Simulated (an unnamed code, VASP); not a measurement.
Two plane-wave programs on Ni

```
Ni
1.0
     2.50696    0.00000    0.00000
    -1.25348    2.17109    0.00000
     0.00000    0.00000    4.12193
Ni
2
Direct
  0.33333 0.66667 0.25000
  0.66667 0.33333 0.75000
```

Alike in both runs: task single point; functional PBEsol; k mesh 17 × 17 × 9; occupations fermi-dirac, width 0.1 eV; no spin polarisation.

|  | VASP | unnamed code |
| --- | --- | --- |
| version | VASP 6.6.1 | unnamed code |
| potentials or method | VASP PAW PBE potentials, release 64 (Ni) | plane waves (420 eV) with PAW, scalar-relativistic |
| plane-wave cutoff (eV) | 520 | 420 |
| valence electrons in the cell | 20 | 36 |

```tsv
	VASP	unnamed code	unnamed code less VASP
pressure (GPa)	-14.4	-14.7	-0.24
largest component of the traceless stress (GPa)	0.07	0.01	-0.054
```

The two sets of potentials don't hold the same shells in valence. The unnamed code warned: «pseudo_functional_mismatch».

Caveats: the PAW data sets were made with another functional, which shifts forces and pressure a little (VASP); the run has no spin polarisation. Spin polarisation is off, so any magnetic state and its effect on volume and gap are missing.
